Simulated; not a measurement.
The calculation used DFT PBE, scalar-relativistic, plane waves, PAW. All cells share a 420 eV cutoff and Γ-centred k meshes spaced at most about 0.3 Å⁻¹ (about 0.25 or finer for metals, 2π included). No spin polarisation in the final relaxations.

These are static total energies at zero pressure. All come from trial cells, and lower structures may exist.

**Question.** Which of these relaxed structures of LaZrN2 is the lowest in energy?
A.

```xyz
4
Lattice="3.6406 0.0000 0.0000 0.0000 3.6406 0.0000 0.0000 0.0000 5.5722" Properties=species:S:1:pos:R:3 pbc="T T T"
La    1.8203    1.8203    2.7861
Zr    0.0000    0.0000    0.0000
N     0.0000    1.8203    1.1347
N     1.8203    0.0000    4.4375
```

B.

```xyz
4
Lattice="3.3443 0.0000 0.0000 -1.6721 2.8962 0.0000 0.0000 0.0000 6.2029" Properties=species:S:1:pos:R:3 pbc="T T T"
La    0.0000    0.0000    0.0000
Zr    0.0000    0.0000    3.1014
N     1.6721    0.9654    4.3483
N     0.0000    1.9308    1.8545
```

C.

```xyz
4
Lattice="4.2717 0.0000 0.0000 0.0000 4.2717 0.0000 0.0000 0.0000 3.6980" Properties=species:S:1:pos:R:3 pbc="T T T"
La    0.0000    0.0000    1.5279
Zr    2.1358    2.1358    3.6046
N     0.0000    2.1358    0.2093
N     2.1358    0.0000    0.2093
```

D.

```xyz
4
Lattice="4.3148 0.0000 0.0000 0.0000 4.3148 0.0000 0.0000 0.0000 3.5048" Properties=species:S:1:pos:R:3 pbc="T T T"
La    2.1574    2.1574    1.7524
Zr    0.0000    0.0000    0.0000
N     2.1574    0.0000    0.0000
N     0.0000    2.1574    0.0000
```

**Answer.** C. It has space group P4mm (No. 99); the next, D, with space group P4/mmm (No. 123), lies 53 meV/atom higher. Counting N atoms around La and Zr (those within 1.25 times the shortest such distance or 1.15 times the sum of covalent radii), the lowest has La 4, Zr 4 and the next has La 8, Zr 4.

The k mesh leaves some 4 meV/atom of noise in the energy of each metallic cell. A magnetic state wasn't ruled out in cells without spin, among them P-4m2. Cells relaxed within their symmetry can be saddle points. The P4mm cell of LaZrN2 came from shaking the P4/mmm one. Some types were kept out of the candidates beforehand, so the set may lack a known form.

Run times: 4 of the runs behind this (PBE cell relaxation; inputs of 4 atoms) took 90 s to 2.7 min of wall time each, on one thread of Intel Xeon at 2.7 GHz. Launch command: `dft run input.yaml --threads 1 --pin off --max-ram 2560MiB --backend cpu --events-out ev --progress --plain --runs-dir out`. The hosts were shared with other jobs. The program was a development build.
